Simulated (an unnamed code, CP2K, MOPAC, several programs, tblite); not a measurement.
Energy against volume for Al₂InN₃, ordered on the zincblende lattice (P3m1) with 6 atoms a cell, at fixed shape and fractional coordinates, computed by several methods (PBE and r2SCAN, where shown, with plane waves in the unnamed code); the cell shown is that of r2SCAN. With free coordinates or axes held, a curve is too stiff, and on another method's shape its minimum isn't the method's own volume. It is trigonal, P3m1 (No. 156); a = 3.227 Å, c = 8.024 Å in the conventional setting, 12.06 Å³ an atom. Al has 4 N at 1.85–1.96 Å; Al has 4 N at 1.89–1.95 Å; In has 4 N at 2.08–2.18 Å; N has 4 Al at 1.89–1.96 Å; N has 3 Al at 1.95 Å and 1 In at 2.18 Å; N has 1 Al at 1.85 Å and 3 In at 2.08 Å. All values are calculated for a non-magnetic cell, which may be hypothetical. Energies count from each curve's lowest point; fits are third-order Birch-Murnaghan.

```yaml
crystal:
  lattice:
    - [3.22669, 0.00000, 0.00000]
    - [-1.61334, 2.79439, 0.00000]
    - [0.00000, 0.00000, 8.02387]
  atoms:
    - { symbol: Al, position: [0.00000, 0.00000, 0.98991] }
    - { symbol: Al, position: [0.66667, 0.33333, 0.67984] }
    - { symbol: In, position: [0.33333, 0.66667, 0.33650] }
    - { symbol: N, position: [0.66667, 0.33333, 0.91495] }
    - { symbol: N, position: [0.33333, 0.66667, 0.60781] }
    - { symbol: N, position: [0.00000, 0.00000, 0.22100] }
```

Task: PBE, on the shape of its own relaxed cell, gives
```
V (Å³/atom)  E (meV/atom)
     11.615         25.73
     11.985          6.10
     12.356          0.00
     12.727          5.46
     13.097         20.85
```
What equilibrium volume and bulk modulus follow?

Result: V₀ = 12.36 Å³ an atom and B₀ = 166 GPa.

light PBE (260 eV, its own mesh), on the shape of the cell shown:
```
V (Å³/atom)  E (meV/atom)
     11.093         97.34
     11.576         39.79
     12.058         14.31
     12.540          0.00
     13.023         19.13
     13.505         51.72
```
The points scatter about a smooth fit, as a low cutoff and a light mesh can make them, so no fit is quoted.

PBE/SZV (CP2K), on the shape of the cell shown:
```
V (Å³/atom)  E (meV/atom)
     10.611        307.15
     11.335        135.03
     12.058         39.21
     12.782          0.00
     13.505          2.91
```
V₀ = 13.08 Å³ an atom and B₀ = 149 GPa.

GFN2-xTB (tblite), on the shape of the cell shown, as a cluster of 54 atoms at the zone centre:
```csv
V (Å³/atom),E (meV/atom)
10.611,1.95
11.335,0.00
12.058,37.94
12.782,103.06
13.505,186.62
```
V₀ = 10.99 Å³ an atom and B₀ = 159 GPa.

PM7 (MOPAC), on the shape of the cell shown, as a cluster of 54 atoms at the zone centre:

| V (Å³/atom) | E (meV/atom) |
| --- | --- |
| 10.611 | 904.36 |
| 11.335 | 422.18 |
| 12.058 | 143.18 |
| 12.782 | 15.04 |
| 13.505 | 0.00 |

The lowest point is an end point, so the minimum isn't bracketed.

Wall-clock times, where recorded: PBE single point in the unnamed code (11 runs, 6 atoms), 0.75 to 3.2 s each on 2 threads. They ran on Arm Neoverse V2. The times give a sense of scale. The hosts were shared, and the unnamed code was a development build.
